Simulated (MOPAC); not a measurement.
# PM7 on ZnSnN2: a test of settings, part 2 of 2

Aim: start from a run with usual settings and see what each changed setting does to the results.

MOPAC 23.2.5.

## 7. Change: SCFCRT = 1e-2

The input, run.mop:

```
PM7 1SCF SCFCRT=1.D-2 GRADIENTS AUX(PRECISION=6) THREADS=1
crystal as a cluster of 3x3x2 conventional cells

Zn -0.000000 1 1.956333 1 10.842977 1
Sn 1.694234 1 0.978167 1 2.809348 1
N -0.000000 1 1.956333 1 2.013880 1
N 1.694234 1 0.978167 1 4.825949 1
Zn -0.000000 1 1.956333 1 5.378403 1
Sn 1.694234 1 0.978167 1 8.273923 1
N -0.000000 1 1.956333 1 7.478454 1
N 1.694234 1 0.978167 1 10.290524 1
Zn -1.694234 1 4.890833 1 10.842977 1
Sn -0.000000 1 3.912666 1 2.809348 1
N -1.694234 1 4.890833 1 2.013880 1
N -0.000000 1 3.912666 1 4.825949 1
Zn -1.694234 1 4.890833 1 5.378403 1
Sn -0.000000 1 3.912666 1 8.273923 1
N -1.694234 1 4.890833 1 7.478454 1
N -0.000000 1 3.912666 1 10.290524 1
Zn -3.388468 1 7.825333 1 10.842977 1
Sn -1.694234 1 6.847166 1 2.809348 1
N -3.388468 1 7.825333 1 2.013880 1
N -1.694234 1 6.847166 1 4.825949 1
Zn -3.388468 1 7.825333 1 5.378403 1
Sn -1.694234 1 6.847166 1 8.273923 1
N -3.388468 1 7.825333 1 7.478454 1
N -1.694234 1 6.847166 1 10.290524 1
Zn 3.388468 1 1.956333 1 10.842977 1
Sn 5.082703 1 0.978167 1 2.809348 1
N 3.388468 1 1.956333 1 2.013880 1
N 5.082703 1 0.978167 1 4.825949 1
Zn 3.388468 1 1.956333 1 5.378403 1
Sn 5.082703 1 0.978167 1 8.273923 1
N 3.388468 1 1.956333 1 7.478454 1
N 5.082703 1 0.978167 1 10.290524 1
Zn 1.694234 1 4.890833 1 10.842977 1
Sn 3.388468 1 3.912666 1 2.809348 1
N 1.694234 1 4.890833 1 2.013880 1
N 3.388468 1 3.912666 1 4.825949 1
Zn 1.694234 1 4.890833 1 5.378403 1
Sn 3.388468 1 3.912666 1 8.273923 1
N 1.694234 1 4.890833 1 7.478454 1
N 3.388468 1 3.912666 1 10.290524 1
Zn -0.000000 1 7.825333 1 10.842977 1
Sn 1.694234 1 6.847166 1 2.809348 1
N -0.000000 1 7.825333 1 2.013880 1
N 1.694234 1 6.847166 1 4.825949 1
Zn -0.000000 1 7.825333 1 5.378403 1
Sn 1.694234 1 6.847166 1 8.273923 1
N -0.000000 1 7.825333 1 7.478454 1
N 1.694234 1 6.847166 1 10.290524 1
Zn 6.776937 1 1.956333 1 10.842977 1
Sn 8.471171 1 0.978167 1 2.809348 1
N 6.776937 1 1.956333 1 2.013880 1
N 8.471171 1 0.978167 1 4.825949 1
Zn 6.776937 1 1.956333 1 5.378403 1
Sn 8.471171 1 0.978167 1 8.273923 1
N 6.776937 1 1.956333 1 7.478454 1
N 8.471171 1 0.978167 1 10.290524 1
Zn 5.082703 1 4.890833 1 10.842977 1
Sn 6.776937 1 3.912666 1 2.809348 1
N 5.082703 1 4.890833 1 2.013880 1
N 6.776937 1 3.912666 1 4.825949 1
Zn 5.082703 1 4.890833 1 5.378403 1
Sn 6.776937 1 3.912666 1 8.273923 1
N 5.082703 1 4.890833 1 7.478454 1
N 6.776937 1 3.912666 1 10.290524 1
Zn 3.388468 1 7.825333 1 10.842977 1
Sn 5.082703 1 6.847166 1 2.809348 1
N 3.388468 1 7.825333 1 2.013880 1
N 5.082703 1 6.847166 1 4.825949 1
Zn 3.388468 1 7.825333 1 5.378403 1
Sn 5.082703 1 6.847166 1 8.273923 1
N 3.388468 1 7.825333 1 7.478454 1
N 5.082703 1 6.847166 1 10.290524 1
Tv 10.165405 1 0.000000 1 0.000000 1
Tv -5.082703 1 8.803499 1 0.000000 1
Tv 0.000000 1 0.000000 1 10.929149 1
```

Run with:

```
$ mopac run.mop
```

Standard output:

```text
be used
 *  1SCF       - DO 1 SCF AND THEN STOP
 *  THREADS=1  - MULTI-THREADING NOT USED
 *  T=         - A TIME OF 172800.0 SECONDS REQUESTED
 *  DUMP=N     - RESTART FILE WRITTEN EVERY 7200.0 SECONDS REQUESTED
 *  SCFCRT     - DEFAULT SCF CRITERION REPLACED BY   0.100E-01
 *  AUX        - OUTPUT AUXILIARY INFORMATION
 *  GRADIENTS  - ALL GRADIENTS TO BE PRINTED
 *******************************************************************************
PM7 1SCF SCFCRT=1.D-2 GRADIENTS AUX(PRECISION=6) THREADS=1
 crystal as a cluster of 3x3x2 conventional cells

   ATOM   CHEMICAL          X               Y               Z
  NUMBER   SYMBOL      (ANGSTROMS)     (ANGSTROMS)     (ANGSTROMS)

     1      Zn         -0.00000000  *   1.95633300  *  10.84297700  *
     2      Sn          1.69423400  *   0.97816700  *   2.80934800  *
     3       N         -0.00000000  *   1.95633300  *   2.01388000  *
[... 71 lines of this table left out ...]
    75      Tv          0.00000000  *   0.00000000  *  10.92914900  *

                   THE SYSTEM IS A SOLID

                UNIT CELL TRANSLATION VECTORS

              X                Y              Z
    T1 =    10.1654050      0.0000000      0.0000000
    T2 =    -5.0827030      8.8034990      0.0000000
    T3 =     0.0000000      0.0000000     10.9291490

          CARTESIAN COORDINATES

    NO.       ATOM           X           Y           Z

     1        Zn         -0.0000      1.9563     10.8430
     2        Sn          1.6942      0.9782      2.8093
     3         N         -0.0000      1.9563      2.0139
[... 68 lines of this table left out ...]
    72         N          5.0827      6.8472     10.2905

 General Reference for PM7:
 "Optimization of Parameters for Semiempirical Methods VI: More Modifications to the
 NDDO Approximations and Re-optimization of Parameters", J. J. P. Stewart, J. Mol. Mod., 1:32, 19 (2013)

           Empirical Formula: N36 Zn18 Sn18  =    72 atoms

      RHF CALCULATION, NO. OF DOUBLY OCCUPIED LEVELS = 144

  SCF CRITERION =    0.3600E-01

                   THE SYSTEM IS A SOLID

                UNIT CELL TRANSLATION VECTORS

              X                Y              Z
    T1 =    10.1654050      0.0000000      0.0000000
    T2 =    -5.0827030      8.8034990      0.0000000
    T3 =     0.0000000      0.0000000     10.9291490

 -------------------------------------------------------------------------------
 PM7 1SCF SCFCRT=1.D-2 GRADIENTS AUX(PRECISION=6) THREADS=1
 crystal as a cluster of 3x3x2 conventional cells

     1SCF WAS SPECIFIED, SO BFGS WAS NOT USED
     SCF FIELD WAS ACHIEVED

                              PM7 CALCULATION
                                                       MOPAC v23.2.5 Linux

          FINAL HEAT OF FORMATION =       3781.30990 KCAL/MOL =   15821.00062 KJ/MOL
          H.o.F. per unit cell    =        210.07277 KCAL, for 18 unit cells, unit cell = N2 Zn1 Sn1

[... 4 lines left out ...]
          MOLECULAR WEIGHT        =       3817.5012         POINT GROUP:  Cs
[... 35 lines left out ...]
       FINAL  POINT  AND  DERIVATIVES
[... 228 lines left out ...]
   ATOM   CHEMICAL          X               Y               Z
  NUMBER   SYMBOL      (ANGSTROMS)     (ANGSTROMS)     (ANGSTROMS)

     1      Zn         -0.00000000  *   1.95633300  *  10.84297700  *
     2      Sn          1.69423400  *   0.97816700  *   2.80934800  *
     3       N         -0.00000000  *   1.95633300  *   2.01388000  *
[... 71 lines of this table left out ...]
    75      Tv          0.00000000  *   0.00000000  *  10.92914900  *

                             CARTESIAN COORDINATES

   1   Zn       -0.000000000     1.956333000    10.842977000
   2   Sn        1.694234000     0.978167000     2.809348000
   3    N       -0.000000000     1.956333000     2.013880000
[... 68 lines of this table left out ...]
  72    N        5.082703000     6.847166000    10.290524000

           Empirical Formula: N36 Zn18 Sn18  =    72 atoms

                  EIGENVALUES
 -41.88711 -39.89731 -30.85822 -30.85625 -30.85557 -30.85423 -30.85209 -30.85161
 -29.16250 -29.16136 -29.16084 -29.16046 -29.15922 -29.15896 -28.30320 -28.30001
 -27.57309 -27.57005 -27.10640 -27.10491 -27.10457 -27.10375 -27.10212 -27.10180
[... 32 lines of this table left out ...]
  13.30099  13.30202  13.30303  13.30456  14.30318  14.30670  14.67193  14.67503

              NET ATOMIC CHARGES AND DIPOLE CONTRIBUTIONS

  ATOM NO.   TYPE          CHARGE      No. of ELECS.   s-Pop       p-Pop
    1         Zn           0.727137        1.2729     0.73288     0.53998
    2         Sn           1.275013        2.7250     0.78022     1.94477
    3          N          -0.998385        5.9984     1.71337     4.28501
[... 68 lines of this table left out ...]
   72          N          -1.003549        6.0035     1.72959     4.27396

          ATOMIC ORBITAL ELECTRON POPULATIONS

     Atom    s        px        py        pz
    1 Zn   0.73288   0.20196   0.20203   0.13600
    2 Sn   0.78022   0.62467   0.62474   0.69536
    3  N   1.71337   1.39375   1.39374   1.49752
[... 68 lines of this table left out ...]
   72  N   1.72959   1.52296   1.52275   1.22825

 **********************
 *                    *
 * JOB ENDED NORMALLY *
 *                    *
 **********************

 TOTAL JOB TIME:             3.16 SECONDS

 == MOPAC DONE ==
```

Run time: 3.3 s. Hardware: 1 thread of Arm Neoverse V2, shared host; peak memory 0.028 GiB.

Against the reference run the gap moves by +0.07 eV and the energy by +13.1 meV/atom. The energy is far off (a heat of formation of +53 kcal/mol an atom): the parameters don't suit this compound.

## 8. Change: cluster = 1x1x1

The input, run.mop:

```
PM7 1SCF GRADIENTS AUX(PRECISION=6) THREADS=1
crystal as a cluster of 1x1x1 conventional cells

Zn -0.000000 1 1.956333 1 5.378403 1
Sn 1.694234 1 0.978167 1 2.809348 1
N -0.000000 1 1.956333 1 2.013880 1
N 1.694234 1 0.978167 1 4.825949 1
Tv 3.388468 1 0.000000 1 0.000000 1
Tv -1.694234 1 2.934500 1 0.000000 1
Tv 0.000000 1 0.000000 1 5.464575 1
```

Run with:

```
$ mopac run.mop
```

Standard output:

```text
[... start of the log left out ...]
     2        Sn          1.6942      0.9782      2.8093
     3         N         -0.0000      1.9563      2.0139
     4         N          1.6942      0.9782      4.8259

 General Reference for PM7:
 "Optimization of Parameters for Semiempirical Methods VI: More Modifications to the
 NDDO Approximations and Re-optimization of Parameters", J. J. P. Stewart, J. Mol. Mod., 1:32, 19 (2013)

           Empirical Formula: N2 Zn Sn  =     4 atoms

          Translation vector length 1:    3.388 Angstroms
          Translation vector length 2:    3.388 Angstroms
          Translation vector length 3:    5.465 Angstroms

          Distance between faces 2 and 3 is unreasonably small: 2.934 Angstroms, min: 4.000
          Distance between faces 1 and 3 is unreasonably small: 2.934 Angstroms, min: 4.000

          One or more translation vectors are unreasonably small
          To over-ride this safety check, add keyword 'GEO-OK'

 ******************************************************************************
 *                                                                            *
 *     Error and normal termination messages reported in this calculation     *
 *                                                                            *
 * One or more translation vectors are unreasonably small                     *
 * JOB ENDED NORMALLY                                                         *
 *                                                                            *
 ******************************************************************************

 TOTAL JOB TIME:             0.00 SECONDS

 == MOPAC DONE ==
```

Run time: 0.04 s. Hardware: 1 thread of Arm Neoverse V2, shared host; peak memory 0.013 GiB.

The program refused the job.

## 9. What moved

This closing draws on all 2 parts.

| change | ends | gap (eV) | energy (meV/atom) | pressure (GPa) | time |
| --- | --- | --- | --- | --- | --- |
| none | converged | 2.50 | 0 | – | 18 s |
| method = MNDOD | refused | – | – | – | 0.04 s |
| method = MNDO | converged | +2.04 | – | – | 3.3 s |
| method = AM1 | converged | +3.93 | – | – | 3 s |
| method = PM6-D3H4 | converged | +0.33 | – | – | 40 s |
| SCFCRT = 1e-2 | converged | +0.07 | +13.1 | – | 3.3 s |
| cluster = 1x1x1 | refused | – | – | – | 0.04 s |

The first row holds values, the others changes from it. Keys are the program's: temperature in eV (tblite) or K (CP2K), cutoffs in Ry, CUTOFP in Å. SCFCRT = 1e-2 moves the energy by +13.1 meV/atom. 2 of the 6 changes gave no result. The changed runs test settings; they are no properties of the crystal.
